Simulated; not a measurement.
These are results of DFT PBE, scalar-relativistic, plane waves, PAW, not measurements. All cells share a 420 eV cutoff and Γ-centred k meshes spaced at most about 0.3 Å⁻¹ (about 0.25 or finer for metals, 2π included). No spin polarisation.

All energies are static (0 K, no zero-point motion).

**Question.** Order these relaxed structures of Mo3W by energy, lowest first, with the energy over the lowest of them.
A.

```
CELL_PARAMETERS angstrom
4.47830 0.00000 0.00000
0.00000 4.47830 0.00000
0.00000 0.00000 3.16700
ATOMIC_POSITIONS crystal
Mo 0.00000 0.50000 0.00000
Mo 0.00000 0.00000 0.50000
Mo 0.50000 0.00000 0.00000
W 0.50000 0.50000 0.50000
```

B.

```
CELL_PARAMETERS angstrom
4.01113 0.00000 0.00000
0.00000 4.01113 0.00000
0.00000 0.00000 4.01113
ATOMIC_POSITIONS crystal
Mo 0.00000 0.50000 0.50000
Mo 0.50000 0.00000 0.50000
Mo 0.50000 0.50000 0.00000
W 0.00000 0.00000 0.00000
```

**Answer.** A (0 meV/atom), B (445 meV/atom). Forms: A P4/mmm; B Cu3Au (L1_2) type, Pm-3m. Counting all near atoms (those within 1.25 times the shortest distance at each site; a plus sign parts nearer from farther groups): A has Mo 8+6, W 8+6; B has Mo 12, W 12. Both come from invented guesses. Shaken at random and relaxed again, A came back.

These runs have no spin–orbit coupling, which can matter for W. Cells without such a test can be saddle points. Some types were kept out of the candidates beforehand, so the set may lack a known form.
